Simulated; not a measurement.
## Order these states of Si₇NiO₁₆ by energy

We look at Si₇NiO₁₆: a cell of a measured crystal with one cation replaced (not relaxed), with 24 atoms per cell. One Si of COD entry 9006290 is replaced by Ni, with no charge compensation. Forces or pressure are large, so the cell is far from its computed equilibrium.

```xyz
24
Lattice="7.4953 0.0000 0.0000 0.0000 8.6203 0.0000 0.0000 0.0000 4.7305" Properties=species:S:1:pos:R:3 pbc="T T T"
Si    1.3749    1.2913    1.6449
Si    6.0513    7.2899    4.0634
Si    1.4292    7.3189    3.0907
Ni    6.1114    1.3388    0.6997
O     2.3437    1.7824    0.4138
O     5.1735    6.8098    2.7179
O     2.3128    6.8192    4.2386
O     5.1862    1.8261    1.9806
O     3.7865    5.2409    1.1392
O     3.7725    3.4081    3.4954
O     5.3067    8.6106    4.6960
O     2.1863    8.5726    2.3165
Si    5.2008    5.6698    1.6393
Si    2.3248    2.9695    4.0840
Si    5.1405    3.0168    2.9752
Si    2.3088    5.6723    0.6625
O     6.1165    6.1156    0.4220
O     1.3925    2.4830    2.8101
O     6.1070    2.5695    4.3800
O     1.4244    6.1136    1.8970
O     0.0190    0.8271    1.1863
O     0.0195    7.7329    3.5185
O     1.5997    4.4393    0.0516
O     5.8890    4.3445    2.3187
```

Atoms are numbered from 1 in the order listed.

All numbers below come from a development build ahead of 0.2.0, DFT, PBE+U, PAW, plane waves, scalar-relativistic.

- Hubbard term (Dudarev form): U − J = 6.2 eV on Ni d, on Löwdin-orthonormalised all-electron atomic orbitals
- Plane-wave cutoff: 420 eV
- k-point mesh: 2×1×2 (Γ-centred)
- Occupations: Gaussian smearing, 0.01 eV

Moments by site are taken inside atomic spheres; the rest lies between them.

A static U favours moments and orbital order; the result depends on U and need not be the measured state. With one magnetic atom in the cell its copies can only be parallel; orders in a larger cell may lie lower.

The mesh is coarse, so energy differences (and at times their sign) aren't converged.

The order of the states may change once the cell relaxes. Only collinear orders within this cell were tried; the true ground state may need a larger cell.

**Question.** All of these are converged solutions of the same Hamiltonian in the same cell. Rank them by free energy, lowest first.
A. non-magnetic (no spin polarisation), a gap of 0.67 eV on the k-mesh; pressure 14.0 GPa
B. weakly magnetic, site moments Ni4 -0.09 μB, total 0.00 μB per cell, a gap of 0.92 eV on the k-mesh; pressure 14.0 GPa; occupation eigenvalues Ni4 up 0.39 0.58 0.99 1.00 1.00, down 0.46 0.62 0.99 1.00 1.00
C. spin-polarised, site moments Ni4 1.38 μB, total 2.00 μB per cell, a gap of 0.43 eV on the k-mesh; pressure 14.3 GPa; occupation eigenvalues Ni4 up 0.76 0.99 0.99 1.00 1.00, down 0.35 0.41 0.49 0.99 1.00

**Answer.** C (0.0 meV/atom), B (14.3 meV/atom), A (36.9 meV/atom).

Time and hardware: 3 timed runs behind this (inputs of 24 atoms) needed 6.9 to 91 s of wall time each, on 4 threads of Arm Neoverse V1. Launch command: `dft run input.yaml --threads 4 --pin off --max-ram 9216MiB --backend cpu --events-out ev --progress --plain --runs-dir out`. The hosts were shared, so the times are rough.
